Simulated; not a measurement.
A crystal relaxed with r2SCAN in a PAW code has space group I-4m2 (No. 119) and a = 4.210 Å, c = 17.912 Å.

| atom | site | x | y | z |
| --- | --- | --- | --- | --- |
| Al | 2a | 0.0000 | 0.0000 | 0.0000 |
| Xx | 4f | 0.5000 | 0.0000 | 0.4258 |
| In | 4e | 0.0000 | 0.0000 | 0.3374 |
| Xx | 2c | 0.0000 | 0.5000 | 0.2500 |

r2SCAN gives a direct gap of 0.78 eV at Γ. HSE06 gives a direct gap of 1.05 eV at Γ. The PBE gap is direct at Γ: 0.30 eV. Meshes: r2SCAN 8×8×8, HSE06 6×6×6, PBE 8×8×8.

**Question.** Which element is Xx?
A. P
B. Bi
C. As
D. Sb

**Answer.** C. Xx is As: an ordered 6-atom cell of AlIn2As3 on the zincblende lattice (I-4m2). Al has 4 As at 2.49 Å; As has 2 Al at 2.49 Å and 2 In at 2.63 Å; In has 4 As at 2.62–2.63 Å; As has 4 In at 2.62 Å.

No spin polarisation. The prototype was imposed, so other structures may be more stable.

Spin-orbit coupling is left out, which matters wherever the heavy atoms make up the band edges.

Timing: 6 timed runs behind this (inputs of 6 atoms) took 23 s to 3.1 min of wall time each (median 87 s), on 2 threads of AMD EPYC 7R13 (Zen 3), plus one NVIDIA H100 GPU for 2 of the runs. The hosts were shared, so the times are rough. The program was a development build.
